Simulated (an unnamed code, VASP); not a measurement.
**Two plane-wave programs on MgSe**

Contents of INCAR:

```
ALGO = Normal ; EDIFF = 1E-6
ENCUT = 520 ; GGA = PE
ISIF = 2 ; ISMEAR = 0
LASPH = True ; LCHARG = False
LREAL = False ; LWAVE = False
NBANDS = 16 ; NELM = 60
PREC = Accurate ; SIGMA = 0.1
```

The input KPOINTS:

```
k-points
0
Gamma
  4 4 6
```

The input POSCAR:

```
MgSe
1.0
    3.3946433500     -3.9603196400      0.0000000000
    3.3946433500      3.9603196400      0.0000000000
    0.0000000000      0.0000000000      3.2779910200
Mg Se
2 2
Direct
    0.2799999900      0.2799999900      0.0000000000
    0.7200000100      0.7200000100      0.0000000000
    0.7799999900      0.2200000100      0.5000000000
    0.2200000100      0.7799999900      0.5000000000
```

Input for the unnamed code:

```yaml
crystal:
  lattice:
    - [3.39464335, -3.96031964, 0.0]
    - [3.39464335, 3.96031964, 0.0]
    - [0.0, 0.0, 3.27799102]
  atoms:
    - { symbol: Mg, position: [0.27999999, 0.27999999, 0.0] }
    - { symbol: Mg, position: [0.72000001, 0.72000001, 0.0] }
    - { symbol: Se, position: [0.77999999, 0.22000001, 0.5] }
    - { symbol: Se, position: [0.22000001, 0.77999999, 0.5] }
basis:
  ecutwfc: 420
kpoints:
  mp_grid: { grid: [4, 4, 6] }
hamiltonian:
  xc: pbe
scf:
  occupations: { method: gaussian, width: 0.1 }
  lower_state_search: "off"
output:
  forces: true
  stress: true
  eigenvalues: true
```

Change from the starting cell: species swapped into the VIr type (Cmmm, No. 65).

Alike in both runs: task single point; functional PBE; k mesh 4 × 4 × 6; occupations gaussian, width 0.1 eV; no spin polarisation.

|  | VASP | unnamed code |
| --- | --- | --- |
| version | VASP 6.6.1 | unnamed code |
| potentials or method | VASP PAW PBE potentials, release 64 (Mg, Se) | scalar-relativistic, plane waves, PAW |
| plane-wave cutoff (eV) | 520 | 420 |
| valence electrons in the cell | 16 | 52 |

```tsv
	VASP	unnamed code	unnamed code less VASP
gap on the k mesh at the Fermi level (eV)	none	none	-
pressure (GPa)	-2.8	-2.7	+0.10
largest component of the traceless stress (GPa)	9.65	9.71	+0.056
rms of the force components (eV/Å)	0.331	0.333	+0.0018
```

Atom by atom the forces differ by 0.002 eV/Å (rms over components). A gap of «none» marks a metal or a gap that the smearing closes. The two sets of potentials don't hold the same shells in valence.

How long it took:

- unnamed code: 2.8 s of wall time on 1 thread of an Intel Xeon 6975P-C (Granite Rapids), started by `dft run input.yaml --threads 1 --pin off --max-ram 2048MiB --backend cpu --events-out ev --progress --plain --runs-dir out`.

Each time is that of a single run on a shared host, so it is rough. A run may also have computed things that aren't shown. The unnamed code was a development build. These times show the scale of the cost.
